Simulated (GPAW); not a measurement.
## RuN in GPAW: the effect of functional

Crystal: RuN.

```
CELL_PARAMETERS angstrom
0.00000 2.44744 2.44744
2.44744 0.00000 2.44744
2.44744 2.44744 0.00000
ATOMIC_POSITIONS crystal
Ru 0.00000 0.00000 0.00000
N 0.25000 0.25000 0.25000
```

The cell comes from a database or a generator and needn't be the stable form of this composition.

| Property | Result |
| --- | --- |
| Program | GPAW 26.7.0 |
| Cutoff | 680 eV |
| Basis | pw |
| k mesh | 9 × 9 × 9 |
| Occupations | fermi-dirac, width 0.05 eV |
| Spin | no spin polarisation |
| Task of each run | phonons |

The series moves functional from these settings.

```csv
functional,volume per atom (A^3/atom),pressure (GPa),lowest optical (cm^-1),highest frequency (cm^-1)
LDA,11.03,0.03689,599.9,599.9
PBEsol,11.32,0.01653,590.2,590.2
PBE,?,?,?,?
RPBE,11.95,0.000802,553.9,553.9
AM05,11.29,0.01621,593.6,593.6
WC,11.36,0.01282,585.4,585.4
```

What does the run at PBE give?

Volume per atom (A^3/atom) 11.71; pressure (GPa) 0.002039; lowest optical (cm^-1) 565.8; highest frequency (cm^-1) 565.8.

Run time: the GPAW run behind this (2 atoms in its input) took 21 min on one thread of Arm Neoverse V2. The host was shared, so the time is rough.
